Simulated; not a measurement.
# Polymorphs of PC₅

All numbers below come from DFT PBE, scalar-relativistic, plane waves, PAW. All cells share a 420 eV cutoff and Γ-centred k meshes spaced at most about 0.3 Å⁻¹ (about 0.25 or finer for metals, 2π included). No spin polarisation.

Energies over the elements count from the elements' standard structures at the same level, with no fitted energy shifts. The references include black phosphorus.

Temperature and zero-point effects are left out. Larger cells and other orderings weren't all tried, so the list isn't exhaustive. No dispersion correction is applied, so the spacing and binding between layers, chains or molecules are poorly described (P-31m, R-3m, P31m, P3m1, P-62m), and this can change margins and order among such cells. Kohn–Sham gaps at this level usually fall short of measured ones. In P31m, P3m1, P6/mmm, P-62m, F-43m at 9.3 Å³/atom and others an odd number of electrons in the primitive cell allows no gap without spin; a larger cell or a magnetic state could open one. The reference forms of C and P are held partly by dispersion forces, which this level lacks.

Invented guesses were relaxed alike, and ends that match in structure were merged. ΔE counts from the first row. Coordination counts C atoms around P (those within 1.25 times the shortest such distance or 1.15 times the sum of covalent radii, 1.27 where that leaves under three; the shortest distance is added where it exceeds 1.18 times the sum of covalent radii). The ends were matched against large subsets of the Crystallography Open Database and the Materials Project, so a missing match doesn't prove that a structure is unreported.

| # | reached from | type and space group | atoms | Å³/atom | coordination | ΔE (meV/atom) | gap on mesh (eV) | in databases |
| --- | --- | --- | --- | --- | --- | --- | --- | --- |
| 1 | a cell proposed by chemical analogy | P-31m (No. 162) | 12 | 11.7 | P 3 | 0 | 0.00 | no match |
| 2 | a cell proposed by chemical analogy | R-3m (No. 166) | 12 | 9.1 | P 3 | 35 | 1.61 | no match |
| 3 | a cell proposed by chemical analogy | P31m (No. 157) | 6 | 13.2 | P 3 | 63 | 0.00 | no match |
| 4 | TmMg5 type (P3m1) | P3m1 (No. 156) | 6 | 13.9 | P 3 | 306 | 0.00 | no match |
| 5 | RbAu5 type (P6/mmm) | P6/mmm (No. 191) | 6 | 7.6 | P 18 from 2.6 Å | 2732 | 0.00 | no match |
| 6 | Mg5Ga type (P-62m) | P-62m (No. 189) | 6 | 16.1 | P 6 | 2793 | 0.00 | no match |
| 7 | TbCu5 type (F-43m) | F-43m (No. 216) | 6 | 9.3 | P 16 from 2.6 Å | 3078 | 0.00 | no match |
| 8 | Be5Fe type (F-43m) | F-43m (No. 216) | 6 | 9.5 | P 16 from 2.5 Å | 3157 | 0.00 | no match |

The lowest: Space group P-31m (No. 162), trigonal, a = 4.525 Å, c = 7.908 Å. Around P lie 3 C at 1.75 Å and 1 P at 2.36 Å; around C on a site of symmetry 3 lie 3 C at 1.44 Å; C on a site of symmetry m is surrounded by 2 C at 1.44 Å and 1 P at 1.75 Å. Its energy over the elements is +0.34 eV/atom. A positive value: parting into the elements would lower its energy. An observed structure of this formula, if there is one, may be missing.

```cif
data_structure
_symmetry_space_group_name_H-M 'P-31m'
_symmetry_Int_Tables_number 162
_cell_length_a 4.5254
_cell_length_b 4.5254
_cell_length_c 7.9083
_cell_angle_alpha 90.000
_cell_angle_beta 90.000
_cell_angle_gamma 120.000
_cell_volume 140.26
loop_
_atom_site_label
_atom_site_type_symbol
_atom_site_symmetry_multiplicity
_atom_site_Wyckoff_symbol
_atom_site_fract_x
_atom_site_fract_y
_atom_site_fract_z
_atom_site_occupancy
P1 P 2 e 0.00000 0.00000 0.35047 1
C1 C 4 h 0.66667 0.33333 0.27720 1
C2 C 6 k 0.63246 0.63246 0.28234 1
```

The second: Space group R-3m (No. 166), trigonal, a = 2.646 Å, c = 54.003 Å. Around P lie 3 C at 1.78 Å; around C on its first site lie 4 C at 1.53–1.61 Å; C on its second site is surrounded by 1 C at 1.53 Å and 3 P at 1.78 Å; C on its third site has 4 C at 1.54–1.61 Å; 2 more sites not described. Counting C atoms around P, the first and the second both have P 3. The first holds P–P pairs (shortest 2.36 Å) and C–C nets (shortest 1.44 Å); the second holds C–C nets (shortest 1.53 Å). Cells relaxed within their symmetry can be saddle points.

```cif
data_structure
_symmetry_space_group_name_H-M 'R-3m:H'
_symmetry_Int_Tables_number 166
_cell_length_a 2.6456
_cell_length_b 2.6456
_cell_length_c 54.0033
_cell_angle_alpha 90.000
_cell_angle_beta 90.000
_cell_angle_gamma 120.000
_cell_volume 327.35
loop_
_atom_site_label
_atom_site_type_symbol
_atom_site_symmetry_multiplicity
_atom_site_Wyckoff_symbol
_atom_site_fract_x
_atom_site_fract_y
_atom_site_fract_z
_atom_site_occupancy
P1 P 6 c 0.66667 0.33333 0.22635 1
C1 C 6 c 0.00000 0.00000 0.27155 1
C2 C 6 c 0.00000 0.00000 0.24330 1
C3 C 6 c 0.33333 0.66667 0.30958 1
C4 C 6 c 0.33333 0.66667 0.28106 1
C5 C 6 c 0.00000 0.00000 0.01427 1
```

Some structure types and database cells were kept out of the candidates from the start, so a known form may be missing.
